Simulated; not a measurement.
**What a change of settings does: CaF2 (fluorite type)**

First run: DFT, PBEsol, PAW with the program's default frozen-core files, scalar-relativistic.

Command: `dft run input.yaml --threads 1 --pin off --max-ram 3072MiB --backend cpu --events-out ev --progress --plain --runs-dir out` It took 1.2 s on 1 thread of Intel(R) Xeon(R) Platinum 8488C (Sapphire Rapids), on a shared host, peak memory 0.36 GiB.

```yaml
crystal:
  lattice:
    - [0.0, 2.5155557588, 2.5155557588]
    - [2.5155557588, 0.0, 2.5155557588]
    - [2.5155557588, 2.5155557588, 0.0]
  atoms:
    - { symbol: Ca, position: [0.0, 0.0, 0.0] }
    - { symbol: F, position: [0.25, 0.25, 0.25] }
    - { symbol: F, position: [0.75, 0.75, 0.75] }
kpoints:
  mp_grid: { grid: [10, 10, 10] }
scf:
  occupations: { method: fermi_dirac, width: 0.05 }
hamiltonian:
  xc: pbesol
  pseudopotentials: { kind: paw }
output:
  forces: true
  stress: true
  eigenvalues: true
  populations: true
```

The cell comes from a relaxation on PAW files under the same functional, begun from a prototype that needn't be the stable phase.

This run: volume at 0.8 of the series' base cell.

It converges in 6 SCF iterations at a pressure of 32.1 GPa, cutoff 420 eV.

The input is then changed:

```diff
   xc: pbesol
-  pseudopotentials: { kind: paw }
+  pseudopotentials: { kind: paw_fr }
 output:
   populations: true
+magnetization:
+  noncollinear: true
+  spin_orbit: true
```

Task: What does the second run give?

Result: It converges in 7 SCF iterations at a pressure of 32.1 GPa, cutoff 420 eV. More than one line changes, and not each need have an effect. Results part of its log:
```
SCF 1 converged in 7 iterations: F = -3400.276718 eV  dr2 = 2.70e-8
  greatest PAW one-centre occupation: 0.996 electrons in one spin orbital (limit 2), on the Ca atom at site 0 (counted from 0), in its partial waves of l = 0
SCF converged after 7 iterations
Magnetization: |M| = 0.0000 μB,  M = (+0.0000, +0.0000, +0.0000) μB
Absolute magnetization: 0.0000 μB (∫|m|)
  site 0: m = (+0.0000, +0.0000, +0.0000) μB, |m| = 0.0000 μB  (R = 0.90 Å)
  site 1: m = (+0.0000, +0.0000, +0.0000) μB, |m| = 0.0000 μB  (R = 0.90 Å)
  site 2: m = (+0.0000, +0.0000, +0.0000) μB, |m| = 0.0000 μB  (R = 0.90 Å)
Free energy (F): -3400.276718 eV
Harris-Foulkes:  -3400.276718 eV  (|F-HF|=2.25e-8)
Internal energy: -3400.276718 eV  (E = F + TS)
E sigma→0 (E₀):  -3400.276718 eV
Fermi energy:    10.287130 eV
--- Per-component energies (eV) ---
  E_band       = -120.230674
  E_kinetic    = 702.913609
  E_local      = -1581.503762  (includes V_loc(G=0)·N_el)
  E_nonlocal   = 213.500615
  E_hartree    = 561.174776
  E_xc         = -297.503839
  E_vxc        = -379.154791  (∫ρ·V_xc dr)
  E_paw        = -1225.784621  (= ΣΔE_a)
[... lines left out ...]
  Σ components = -3400.276718   (vs F -3400.276718, Δ=0.00e0)
--- Forces (eV/Å), atoms counted from 1 ---
  atom   1  Ca    -0.00000000     0.00000000     0.00000000
  atom   2  F      0.00000000    -0.00000000     0.00000000
  atom   3  F     -0.00000000     0.00000000     0.00000000
  max |Σ_I F_I| component: 3.42e-29 eV/Å
--- Stress (GPa, compression-positive) ---
       32.133559       0.000000       0.000000
        0.000000      32.133559      -0.000000
        0.000000      -0.000000      32.133559
  P = ⅓ Tr σ = 32.1336 GPa (321.336 kbar)
--- Band table (eV; the first three rows and the last of 47) ---
  k-point 0: bands = ["-28.8250", "-28.8250", "-14.5081", "-14.5081", "-13.3246", "-13.3246", "-10.0537", "-10.0537", "-9.6807", "-9.6807", "-9.6807", "-9.6807", "2.8517", "2.8517", "2.8981", "2.8981", "2.8981", "2.8981", "5.6112", "5.6112", "5.6842", "5.6842", "5.6842", "5.6842", "14.6161", "14.6161", "15.9245", "15.9245", "15.9245", "15.9245", "19.2544", "19.2544"]
  k-point 1: bands = ["-28.8125", "-28.8125", "-14.5655", "-14.5655", "-13.3724", "-13.3724", "-10.0400", "-10.0400", "-9.6930", "-9.6930", "-9.6341", "-9.6341", "2.9332", "2.9332", "2.9691", "2.9691", "3.0411", "3.0411", "5.4887", "5.4887", "5.5836", "5.5836", "5.6187", "5.6187", "14.9092", "14.9092", "15.9704", "15.9704", "15.9713", "15.9713", "19.1044", "19.1044"]
  k-point 2: bands = ["-28.7794", "-28.7794", "-14.6923", "-14.6923", "-13.5248", "-13.5248", "-10.0296", "-10.0296", "-9.7246", "-9.7246", "-9.4738", "-9.4738", "3.1256", "3.1256", "3.1598", "3.1598", "3.4331", "3.4331", "5.1286", "5.1286", "5.4043", "5.4043", "5.4501", "5.4501", "15.5907", "15.5907", "16.0825", "16.0825", "16.0855", "16.0855", "18.8122", "18.8122"]
  k-point 46: bands = ["-28.6472", "-28.6472", "-14.8394", "-14.8394", "-14.4479", "-14.4479", "-10.1610", "-10.1610", "-9.4769", "-9.4769", "-8.9883", "-8.9883", "2.7977", "2.7977", "3.3960", "3.3960", "4.4325", "4.4325", "4.8637", "4.8637", "5.5067", "5.5067", "5.8315", "5.8315", "14.9592", "14.9592", "16.9098", "16.9098", "17.2370", "17.2370", "17.6549", "17.6549"]
--- Löwdin populations: 3 sites ---
  site symbol       q [e]
     0     Ca      8.2569
     1      F      7.7505
     2      F      7.7505
  spilling = 0.010087 (of n_electrons = 24.000000)
```
